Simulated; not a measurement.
## Field gradients at the nuclei in ZrO2 under strain

The cell is a refined structure from the COD, relaxed with PBE at fixed cell and then changed (z compressed by 3 %, ions relaxed).

```
CELL_PARAMETERS angstrom
3.59610 0.00000 0.00000
0.00000 3.59610 0.00000
0.00000 0.00000 5.02169
ATOMIC_POSITIONS crystal
Zr 0.00000 0.00000 0.00000
Zr 0.50000 0.50000 0.50000
O 0.00000 0.50000 0.21163
O 0.00000 0.50000 0.71163
O 0.50000 0.00000 0.28837
O 0.50000 0.00000 0.78837
```

Atoms are numbered from 1 in the order listed; like atoms form one site, named after its first atom.

The numbers come from a DFT calculation (PBE, plane waves and PAW, scalar-relativistic, 420 eV cutoff, Γ-centred 8×8×6 k-points, Fermi–Dirac smearing 0.02 eV).

C_Q = eQV_zz/h, which is 24.18 MHz for Q = 1 b and V_zz = 10²¹ V/m²; η = (V_xx − V_yy)/V_zz. Directions are in the Cartesian axes of the cell vectors above, for the atom listed; none is given where the gradient is under 0.02 or η is above 0.95.

```
site  first atom          first shell  V_zz (10²¹ V/m²)     η  direction of V_zz (x, y, z)
  Zr           1   8 O at 2.09–2.31 Å              4.41  0.00               0.00 0.00 1.00
   O           3  4 Zr at 2.09–2.31 Å              1.25  0.50               1.00 0.00 0.00
```

An axis of threefold or higher order runs through Zr, so V_zz lies along it and η is zero.

Without spin–orbit coupling (the program notes it for Zr) the gradients can shift by some per cent, and by up to a factor of two, as the program warns. At this changed cell the PBE pressure is 11 GPa.

The relaxation (4 steps) took 11 s of wall time (11 s of CPU time) and 0.51 GiB at its peak, on 1 thread of Intel Xeon 6975P-C (Granite Rapids) (x86_64; 16 cores open to the job, memory cap 3.0 GiB, no GPU), a shared host with a load of 0.6 a core.
